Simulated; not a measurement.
**¹⁸¹Ta NMR of the central transition in NaTaO₃**

Cell: a computed structure from the Materials Project (it need not be an observed phase) whose atoms were relaxed with PBE, the cell held.

```
Na Ta O
1.0
     5.52000    0.00000    0.00000
     0.00000    7.77471    0.00000
     0.00000    0.00000    5.45389
Na Ta O
4 4 12
Cartesian
  5.3716 5.8310 5.4291
  0.1484 1.9437 0.0248
  2.6116 5.8310 2.7517
  2.9084 1.9437 2.7022
  0.0000 3.8874 2.7269
  0.0000 0.0000 2.7269
  2.7600 3.8874 0.0000
  2.7600 0.0000 0.0000
  4.3600 3.6008 1.1403
  1.1600 7.4882 4.3136
  1.6000 3.6008 1.5866
  3.9200 7.4882 3.8673
  4.3600 0.2865 1.1403
  1.1600 4.1739 4.3136
  1.6000 0.2865 1.5866
  3.9200 4.1739 3.8673
  2.8430 5.8310 0.3934
  2.6770 1.9437 5.0605
  0.0830 5.8310 2.3335
  5.4370 1.9437 3.1204
```

Sites (sets of like atoms) are named by element and the number of their first atom in this list.

Method: Kohn–Sham DFT, r2SCAN, plane waves and PAW, scalar-relativistic, 500 eV cutoff, Γ-centred 4×3×4 k-points, Fermi–Dirac smearing 0.02 eV.

¹⁸¹Ta has I = 7/2 and Q = 3170 mb (Pyykkö 2018); at 28.2 T its Larmor frequency is ν₀ = 145.6 MHz (from the bare nuclear moment; shielding lowers the observed one by a per cent or two). Only the quadrupole interaction is simulated: positions count from each site's isotropic chemical shift, and shift anisotropy, dipolar and J coupling are left out.

Question: Simulate the second-order pattern (static powder, Gaussian broadening 100 kHz) of site Ta (6 O at 1.98–1.99 Å).

Answer: The calculation gives C_Q = 144 MHz and η = 0.35, so ν_Q = 10.3 MHz and the centre of gravity lies at -2605 ppm (-379 kHz).

| offset (kHz) | height |
| --- | --- |
| -1796.3 | 0 |
| -1705.9 | 4 |
| -1615.4 | 31 |
| -1525.0 | 46 |
| -1434.6 | 48 |
| -1344.1 | 51 |
| -1253.7 | 54 |
| -1163.3 | 58 |
| -1072.8 | 62 |
| -982.4 | 69 |
| -892.0 | 81 |
| -801.5 | 100 |
| -711.1 | 89 |
| -620.7 | 74 |
| -530.3 | 68 |
| -439.8 | 64 |
| -349.4 | 62 |
| -259.0 | 60 |
| -168.5 | 60 |
| -78.1 | 60 |
| 12.3 | 56 |
| 102.8 | 49 |
| 193.2 | 51 |
| 283.6 | 57 |
| 374.1 | 67 |
| 464.5 | 91 |
| 554.9 | 92 |
| 645.4 | 58 |
| 735.8 | 47 |
| 826.2 | 30 |
| 916.7 | 4 |
| 1007.1 | 0 |

Without spin–orbit coupling the gradients at and beside Ta can be off by some per cent, at some sites by more. With these PAW files V_zz is typically within 2 to 3 % of all-electron values, but misses above 10 % occur on Ta.

Hardware: 1 thread of Arm Neoverse V1 (aarch64; 8 cores open to the job, memory cap 3.0 GiB, no GPU), a shared host with a load of 0.6 a core. Wall time 80 s, CPU time 80 s, peak memory 1.1 GiB.
